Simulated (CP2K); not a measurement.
Settings test, CP2K on BaTe

Simulated with CP2K 2026.2. This is a test of settings. The cell was built from a prototype and was relaxed with r2SCAN in plane waves (unnamed code). Not every such cell is a known phase. All runs are without spin polarisation.

Space group Fm-3m (No. 225), cubic; a = 7.065 Å in the conventional setting, 44.08 Å³ an atom. Ba is surrounded by 6 Te at 3.53 Å; Te is surrounded by 6 Ba at 3.53 Å.

The base run uses PBE in the DZVP-MOLOPT-SR basis.

```
&GLOBAL
 PROJECT run
 RUN_TYPE ENERGY_FORCE
 PRINT_LEVEL LOW
&END GLOBAL
&FORCE_EVAL
 METHOD QS
 STRESS_TENSOR ANALYTICAL
 &DFT
  BASIS_SET_FILE_NAME BASIS_MOLOPT
  POTENTIAL_FILE_NAME GTH_POTENTIALS
  &QS
   EXTRAPOLATION USE_GUESS
  &END QS
  &MGRID
   CUTOFF 350
   REL_CUTOFF 50
  &END MGRID
  &XC
   &XC_FUNCTIONAL PBE
   &END XC_FUNCTIONAL
  &END XC
  &KPOINTS
   SCHEME MONKHORST-PACK 5 5 5
   SYMMETRY F
   FULL_GRID F
  &END KPOINTS
  &SCF
   ADDED_MOS 8
   EPS_SCF 1e-6
   MAX_SCF 80
   &DIAGONALIZATION
   &END DIAGONALIZATION
   &MIXING
    METHOD BROYDEN_MIXING
    ALPHA 0.3
   &END MIXING
   &SMEAR
    METHOD FERMI_DIRAC
    ELECTRONIC_TEMPERATURE [K] 232
   &END SMEAR
   &PRINT
    &ITERATION_INFO
    &END ITERATION_INFO
   &END PRINT
  &END SCF
  &PRINT
   &BAND_STRUCTURE
    FILE_NAME bands.bs
    ADDED_MOS 6
    &KPOINT_SET
     UNITS B_VECTOR
     SPECIAL_POINT 0.00000000 0.00000000 0.00000000
     NPOINTS 0
    &END KPOINT_SET
    &KPOINT_SET
     UNITS B_VECTOR
     SPECIAL_POINT 0.50000000 0.00000000 0.50000000
     NPOINTS 0
    &END KPOINT_SET
    &KPOINT_SET
     UNITS B_VECTOR
     SPECIAL_POINT 0.62500000 0.25000000 0.62500000
     NPOINTS 0
    &END KPOINT_SET
    &KPOINT_SET
     UNITS B_VECTOR
     SPECIAL_POINT 0.37500000 0.37500000 0.75000000
     NPOINTS 0
    &END KPOINT_SET
    &KPOINT_SET
     UNITS B_VECTOR
     SPECIAL_POINT 0.50000000 0.50000000 0.50000000
     NPOINTS 0
    &END KPOINT_SET
    &KPOINT_SET
     UNITS B_VECTOR
     SPECIAL_POINT 0.50000000 0.25000000 0.75000000
     NPOINTS 0
    &END KPOINT_SET
    &KPOINT_SET
     UNITS B_VECTOR
     SPECIAL_POINT 0.00000000 0.50000000 0.50000000
     NPOINTS 0
    &END KPOINT_SET
   &END BAND_STRUCTURE
  &END PRINT
 &END DFT
 &SUBSYS
  &CELL
   A 4.99554936 0.00000000 0.00000000
   B 2.49777468 4.32627265 0.00000000
   C 2.49777468 1.44209088 4.07884897
  &END CELL
  &COORD
   SCALED
   Ba 0.00000000 0.00000000 0.00000000
   Te 0.50000000 0.50000000 0.50000000
  &END COORD
  &KIND Ba
   BASIS_SET DZVP-MOLOPT-SR-GTH
   POTENTIAL GTH-PBE
  &END KIND
  &KIND Te
   BASIS_SET DZVP-MOLOPT-SR-GTH
   POTENTIAL GTH-PBE
  &END KIND
 &END SUBSYS
 &PRINT
  &STRESS_TENSOR
  &END STRESS_TENSOR
  &FORCES
  &END FORCES
 &END PRINT
&END FORCE_EVAL
```

Command: `cp2k.psmp -i run.inp`. It took 8.2 s on 2 threads of Arm Neoverse V1, with other jobs on the host, peak memory 0.28 GiB.

It converged with a gap of 2.17 eV and a pressure of 0.78 GPa (positive in compression). Pressures on CP2K's grid carry noise of some tenths of a GPa.

Each further run moved one setting: KPOINTS (Monkhorst-Pack mesh); ALPHA (mixing weight); REL_CUTOFF (grid cutoff relative to the Gaussians, in Ry); CHARGE (charge of the cell). Changes are from the base run, which isn't itself converged in every setting; energies of another Hamiltonian, functional, basis or charge aren't compared, and those at a high electronic temperature are mostly its entropy term. CP2K's gap is over the listed points.

```
                     setting  how it ended  gap change (eV)  energy change (meV/atom)  pressure change (GPa)  time (s)
             KPOINTS = 2x2x2     converged             0.02                     -50.8                  -0.45       6.8
                ALPHA = 0.05     converged             0.00                       0.0                   0.00       8.9
             REL_CUTOFF = 80     converged             0.00                       0.0                   0.00       9.9
             KPOINTS = 4x4x4     converged             0.00                      -1.4                  -0.02       7.6
             KPOINTS = 3x3x3     converged            -0.03                      22.9                   0.21       6.8
CHARGE = 1 (poor on purpose)     converged                –                         –                      –       9.7
```

ALPHA = 0.05 changes nothing that matters here. REL_CUTOFF = 80 changes nothing that matters here.

No spin-orbit coupling is included; it can move band edges with weight on the heavy atoms by tenths of an eV.
